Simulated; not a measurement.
# Sc: pressure against volume per atom

Results calculated with a development build, not measured. Equation of state of a cubic crystal from periodic Kohn-Sham density functional theory without spin; pressure of the converged LAPW basis.

Cell of the first row (space group Fm-3m, No. 225):
```
cell vectors (Å)
   0.0000     2.2477     2.2477
   2.2477     0.0000     2.2477
   2.2477     2.2477     0.0000
atoms (fractions of the cell vectors)
Sc  0.00000  0.00000  0.00000
```

Settings of every row: formula Sc; structure type fcc; functional r2SCAN; spin treatment none; k mesh 13x13x13; occupation method fermi-dirac; occupation width 0.1 eV; datasets all-electron LAPW; dirac inner shells no; nucleus point.

Limits: a cubic model structure, not a phase known at ambient conditions.

```
row  volume per atom (Å³)  pressure (GPa)  energy above lowest point (meV/atom)
  1                22.711           6.206                                 44.27
  2                23.451           4.088                                 20.57
  3                24.192           2.192                                  6.14
  4                24.933               ?                                     ?
  5                25.673          -1.027                                  1.31
```

Question: what pressure should row 4 give?

Worked fit of pressure. Take u = (V_r/V)^(2/3) − 1 with V_r = 23.822 Å³ an atom, which is twice the finite (Eulerian) strain; such expansions in the strain, on which the Birch-Murnaghan equation of state is built, carry the rest volume and the bulk modulus. The shown rows have u = 0.03235, 0.01052, -0.01022, -0.04866. Least squares give pressure = 3.1123 + 91.41 × u + 130.4 × u² GPa; a straight line predicts inner rows, each left out in turn, worse (root mean square 0.13 against 0.00073 GPa). All shown rows lie on it to the printed digit. The pressure vanishes at u = -0.0359, or V = 25.16 Å³ an atom, and there the bulk modulus at fixed shape and fractions is B = −V dP/dV = (2/3)(1 + u) dP/du = 52.7 GPa. The withheld row has u = -0.02993, so the fit gives 3.1123 + 91.41 × (-0.02993) + 130.4 × (-0.02993)² = 0.493 GPa.

The calculation gave 0.494 GPa. The fit lies 0.001 GPa (0.014 % of the column's range) below it, one unit of the last digit.

The other values of row 4: energy above lowest point 0 meV/atom.
